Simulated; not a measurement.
## Relaxing ReTe3

Level of theory: DFT PBE, scalar-relativistic, plane waves, PAW. Cutoff 420 eV, Γ-centred k mesh, Gaussian smearing, no spin polarisation in the final step.

ReTe3 was placed on the ReO3 structure type (Pm-3m, No. 221), with Te in place of O, at a guessed volume.

```yaml
crystal:
  lattice:
    - [5.22685, 0.00000, 0.00000]
    - [0.00000, 5.22685, 0.00000]
    - [0.00000, 0.00000, 5.22685]
  atoms:
    - { symbol: Re, position: [0.00000, 0.00000, 0.00000] }
    - { symbol: Te, position: [0.50000, 0.00000, 0.00000] }
    - { symbol: Te, position: [0.00000, 0.50000, 0.00000] }
    - { symbol: Te, position: [0.00000, 0.00000, 0.50000] }
```

Cell and atoms relax at zero pressure; the relaxation can't lower the symmetry of the start.

The zero of energy is the elements' standard structures at the same level; no fitted shifts are applied.

(1) Which crystal results?

(2) What are its volume, energy, density and gap?

## Answers

(1) It keeps Pm-3m (No. 221). The result has the ReO3 structure. Conventional cell: a = 5.327 Å. Re is coordinated by 6 Te at 2.66 Å; around Te lie 2 Re at 2.66 Å.

Space group Pm-3m (No. 221). a = 5.327 Å, b = 5.327 Å, c = 5.327 Å, α = 90.00°, β = 90.00°, γ = 90.00°
```tsv
atom	site	symmetry	x	y	z
Re	1a	m-3m	0.0000	0.0000	0.0000
Te	3d	4/mm.m	0.5000	0.0000	0.0000
```

(2) The volume per atom is 37.79 Å³, the density is 6.25 g/cm³ and the energy over the elements is 0.82 eV/atom. The gap on the 10×10×10 mesh is 0 eV (a metal).

The final run used a 10×10×10 mesh on its 4-atom cell and 0.10 eV smearing. The k mesh leaves about 4 meV/atom of noise in metals. Spin–orbit coupling is left out. A structure relaxed within its symmetry needn't be a true minimum.

Cost: 2 runs of about 1.4 core-minutes in all, on Intel Xeon Platinum 8488C (Sapphire Rapids) (shared hosts).